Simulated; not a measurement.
Structure: SrCaF4 on the sites of the fluorite structure (relaxed group P4/mmm), at its r2SCAN minimum. Space group P4/mmm (No. 123), tetragonal; a = 3.963 Å, c = 5.647 Å in the conventional setting, 14.78 Å³ an atom. Around Sr lie 8 F at 2.47 Å; around F lie 2 Ca at 2.39 Å and 2 Sr at 2.47 Å; around Ca lie 8 F at 2.39 Å.

```
Sr F Ca
1.0
     3.96331    0.00000    0.00000
     0.00000    3.96331    0.00000
     0.00000    0.00000    5.64652
Sr F Ca
1 4 1
Cartesian
  0.0000 0.0000 0.0000
  0.0000 1.9817 4.1648
  0.0000 1.9817 1.4817
  1.9817 0.0000 1.4817
  1.9817 0.0000 4.1648
  1.9817 1.9817 2.8233
```

4 runs of a PAW code on this cell differ in the functional (and in the settings that go with it). Levels are in eV from each run's valence top; v1 is the last filled band, c1 the first empty one.

Run A, mean stress +1.0 GPa (compression positive):
```tsv
point	v5	v3	v1	c1	c2	c3
Γ	-0.33	-0.19	-0.03	9.06	10.46	11.93
X	-0.93	-0.69	-0.09	10.73	11.51	11.98
M	-0.36	-0.29	0.00	9.94	10.73	12.21
Z	-0.94	-0.27	-0.12	10.22	11.14	11.54
```

Run B, mean stress +2.8 GPa (compression positive):
```tsv
point	v5	v3	v1	c1	c2	c3
Γ	-0.34	-0.20	-0.04	6.99	8.23	9.30
X	-0.92	-0.68	-0.11	8.43	9.32	9.37
M	-0.37	-0.29	0.00	7.79	8.39	9.57
Z	-0.93	-0.27	-0.13	8.15	8.75	9.26
```

Run C, mean stress +0.8 GPa (compression positive):
```tsv
point	v5	v3	v1	c1	c2	c3
Γ	-0.34	-0.19	-0.03	9.83	11.25	12.73
X	-0.93	-0.70	-0.09	11.52	12.30	12.78
M	-0.36	-0.29	0.00	10.73	11.52	13.01
Z	-0.94	-0.27	-0.12	11.00	11.93	12.32
```

Run D, mean stress 0.0 GPa (compression positive):
```tsv
point	v5	v3	v1	c1	c2	c3
Γ	-0.34	-0.20	-0.04	7.60	8.83	10.12
X	-0.92	-0.68	-0.11	9.04	9.96	10.12
M	-0.36	-0.28	0.00	8.33	9.02	10.50
Z	-0.91	-0.27	-0.13	8.69	9.44	10.01
```

Question: Match the runs to PBE, r2SCAN, HSE06, PBE0.

Answer: A is HSE06, B is PBE, C is PBE0, D is r2SCAN. In order of the gap: PBE 6.99, r2SCAN 7.60, HSE06 9.06, PBE0 9.83 eV. The stress vanishes for r2SCAN, which relaxed the cell.

Simulation only: spin-unpolarised, and no claim that this is the phase found in nature.

The program warns that its thresholds are loose for a hybrid's stress.

The meshes of the hybrids are coarse, so their gaps aren't converged to the digits shown.

Wall times with 6 atoms in the input: PBE band structure, 3.9 s on 2 threads; r2SCAN single point, 5.2 s on 2 threads; PBE relaxation, 12 s on 2 threads; r2SCAN relaxation, 19 s on 2 threads; PBE0 single point, 38 s on one NVIDIA H100 GPU, with 2 threads; HSE06 single point, 51 s on one NVIDIA H100 GPU, with 2 threads. They ran on 2 threads of AMD EPYC 7R13 (Zen 3), plus one NVIDIA H100 GPU for 2 of the runs. Each time covers all that its run computed. The hosts were shared, so the times are rough. The program was a development build.
